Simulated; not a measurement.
input.yaml

```yaml
crystal:
  lattice:
    - [3.080532226, 0.0, 0.0]
    - [-1.540266113, 2.6678191649, 0.0]
    - [0.0, 0.0, 10.1808044885]
  atoms:
    - { symbol: Ge, position: [1.0, 1.0, 0.0] }
    - { symbol: Ge, position: [1.0, 1.0, 0.5] }
    - { symbol: Ge, position: [0.3333333333, 0.6666666667, 0.25] }
    - { symbol: Ge, position: [0.6666666667, 0.3333333333, 0.75] }
hamiltonian:
  xc: blyp
  pseudopotentials:
    kind: paw
    paw:
      Ge: "pseudopotentials/Ge.paw"
basis:
  ecutwfc: 420
  fft_grid_basis: typed
kpoints:
  mp_grid: { grid: [13, 13, 4], shift: [0, 0, 0] }
magnetization:
  spin_polarized: false
scf:
  occupations: { method: fermi_dirac, width: 0.1 }
  lower_state_search: "off"
output:
  stress: true
  write_density: true
  write_potential: true
  elf: true
  volumetric_format: npy
```

Terminal output

```
Engine: dft, x86_64-unknown-linux-gnu
Pseudopotentials: kind: paw
Pseudopotential: Ge, paw, valence charge 14, recommended cutoff 420 eV (normal) 
Functional definition: BLYP
  parameter beta = 0.0042
  parameter a = 0.04918
  parameter b = 0.132
  parameter c = 0.2533
  parameter d = 0.349
  exchange = b88_x(beta = beta)
  correlation = lyp_c(a = a, b = b, c = c, d = d)
Crystal: 4 atoms, lattice volume = 83.669 Å³
Basis set: ecut = 420 eV, 1631 PW (Γ), exchange–correlation on 48×48×144 points (8 copies of the dense FFT grid, shifted against one another)
Bands: 34, of which v1, the nominal top of the filled ones, is band 28 counted from 1 (27 counted from 0)
Symmetry: 24 space group operations
Space group: P63/mmc (ITA 194), of the structure as read, at distance tolerance 4.4e-5 Å
k-points: 63 of 676
Non-local potential: Ge, projectors of the file, l = 0: 2, l = 1: 2, l = 2: 3, l = 3: 1
PAW form: soft (Blöchl's): semilocal exchange-correlation on the pseudo side does not see the compensation charge
PAW frozen core: Ge, regenerated for the run's functional, and the local potential with it (the file was generated under x = pbe(κ = 0.804, μ = 0.2195149727645171), c = pbe(β = 0.06672455060314922))
PAW one-centre angular grid: Ge, 590 points (default); XC on 64 Gauss nodes
Initial density: superposition of atomic densities (neutral atoms: chi_scale 0, normalization atom), corrected by the library's trained network
Initial wavefunctions: pseudopotential atomic-orbital guess
Functional: x = b88, c = lyp
SCF iter   1: F=—  HF=-17218.880891 eV  |F-HF|=—  |Δ(HF+E_count)|=         —  Δρ=8.24e-3  dr2=4.91e-2  ethr=1.77e-3  ⟨swp⟩=5.4  Hψ=7543  notcnv=0
SCF iter   2: F=—  HF=-17218.870987 eV  |F-HF|=—  |Δ(HF+E_count)|=   9.90e-3  Δρ=5.42e-3  dr2=2.32e-2  ethr=8.76e-5  ⟨swp⟩=1.0  Hψ=2646  notcnv=0
SCF iter   3: F=—  HF=-17218.865960 eV  |F-HF|=—  |Δ(HF+E_count)|=   5.03e-3  Δρ=1.30e-3  dr2=7.11e-4  ethr=4.14e-5  ⟨swp⟩=2.6  Hψ=3455  notcnv=0
SCF iter   4: F=—  HF=-17218.865655 eV  |F-HF|=—  |Δ(HF+E_count)|=   3.05e-4  Δρ=2.87e-4  dr2=7.12e-5  ethr=1.27e-6  ⟨swp⟩=2.0  Hψ=3865  notcnv=0
SCF iter   5: F=—  HF=-17218.865685 eV  |F-HF|=—  |Δ(HF+E_count)|=   2.91e-5  Δρ=2.07e-4  dr2=2.58e-5  ethr=1.27e-7  ⟨swp⟩=3.0  Hψ=4127  notcnv=0
SCF iter   6: F=—  HF=-17218.865702 eV  |F-HF|=—  |Δ(HF+E_count)|=   1.77e-5  Δρ=1.11e-4  dr2=5.56e-6  ethr=4.61e-8  ⟨swp⟩=2.0  Hψ=3853  notcnv=0
SCF iter   7: F=—  HF=-17218.865698 eV  |F-HF|=—  |Δ(HF+E_count)|=   4.51e-6  Δρ=2.98e-5  dr2=5.62e-7  ethr=9.93e-9  ⟨swp⟩=2.0  Hψ=3867  notcnv=0
SCF iter   8: F=-17218.865698 eV  HF=-17218.865698 eV  |F-HF|=1.51e-8  |Δ(HF+E_count)|=   4.11e-8  Δρ=5.98e-6  dr2=2.55e-8  ethr=1.79e-10  ⟨swp⟩=8.1  Hψ=13603  notcnv=0
SCF 1 converged in 8 iterations: F = -17218.865698 eV  dr2 = 2.55e-8
SCF converged after 8 iterations
Free energy (F): -17218.865698 eV
Harris-Foulkes:  -17218.865698 eV  (|F-HF|=1.51e-8)
Internal energy: -17218.807353 eV  (E = F + TS)
E sigma→0 (E₀):  -17218.836525 eV
Entropy (-TS):   -0.058345 eV (-14.586 meV/atom)
Fermi energy:    10.149576 eV
--- Per-component energies (eV) ---
  E_band       = -508.885174
  E_kinetic    = 440.056782
  E_local      = -8831.263113  (includes V_loc(G=0)·N_el)
  E_nonlocal   = 1638.846480
  E_hartree    = 3853.238344
  E_xc         = -296.547901
  E_vxc        = -248.937579  (∫ρ·V_xc dr)
  E_paw        = -8106.693123  (= ΣΔE_a)
  E_vpaw       = -1214.064651  (= ΣTr[D̂ρ^β])
  E_aug_tail   = 0.001073  (compensation charges beyond the density's cutoff)
  E_ewald      = -5916.888567
  E_core_change = 0.442673  (= ΣΔE_core)
  E_smearing   = -0.058345  (= −TS)
  E_closure    = -0.000000  (closes the sum)
  Σ components = -17218.865698   (vs F -17218.865698, Δ=0.00e0)
--- Stress (GPa, compression-positive) ---
        1.634906       0.000000       0.000000
        0.000000       1.634906      -0.000000
        0.000000      -0.000000       2.412596
  P = ⅓ Tr σ = 1.8941 GPa (18.941 kbar)
--- Band table (eV; the first three rows and the last of 63) ---
  k-point 0: bands = ["-14.7302", "-14.7295", "-14.7269", "-14.7269", "-14.7227", "-14.7227", "-14.7191", "-14.7191", "-14.7144", "-14.7138", "-14.7102", "-14.7102", "-14.6904", "-14.6904", "-14.6836", "-14.6836", "-14.6648", "-14.6648", "-14.6531", "-14.6531", "-2.2952", "-0.9195", "-0.9090", "2.0852", "5.2388", "10.9317", "10.9345", "16.1543", "16.1543", "16.8399", "16.8399", "16.9570", "16.9570", "17.6914"]
  k-point 1: bands = ["-14.7301", "-14.7296", "-14.7263", "-14.7263", "-14.7234", "-14.7234", "-14.7179", "-14.7179", "-14.7143", "-14.7139", "-14.7117", "-14.7117", "-14.6896", "-14.6896", "-14.6849", "-14.6849", "-14.6626", "-14.6626", "-14.6545", "-14.6545", "-2.2081", "-1.5144", "-0.1587", "1.6101", "5.8861", "9.0156", "12.9722", "16.2067", "16.2067", "16.5944", "16.5944", "16.8472", "17.2279", "17.2279"]
  k-point 2: bands = ["-14.7299", "-14.7299", "-14.7250", "-14.7250", "-14.7250", "-14.7250", "-14.7149", "-14.7149", "-14.7149", "-14.7149", "-14.7141", "-14.7141", "-14.6874", "-14.6874", "-14.6874", "-14.6874", "-14.6581", "-14.6581", "-14.6581", "-14.6581", "-1.9472", "-1.9472", "0.7197", "0.7197", "7.2902", "7.2902", "15.0307", "15.0307", "16.3588", "16.3588", "16.3588", "16.3588", "17.5292", "17.5292"]
  k-point 62: bands = ["-14.7342", "-14.7342", "-14.7210", "-14.7210", "-14.7038", "-14.7038", "-14.7011", "-14.7011", "-14.6910", "-14.6910", "-14.6854", "-14.6854", "-14.6817", "-14.6817", "-14.6721", "-14.6721", "-14.6561", "-14.6561", "-14.6512", "-14.6512", "3.1915", "3.1915", "3.9332", "3.9332", "7.0334", "7.0334", "7.6993", "7.6993", "8.9113", "8.9113", "9.3751", "9.3751", "12.8162", "12.8162"]
```

The BLYP equation of state behind this (4 atoms in its input) took 2 s of wall time on 2 threads (processor not recorded). The program was a development build.
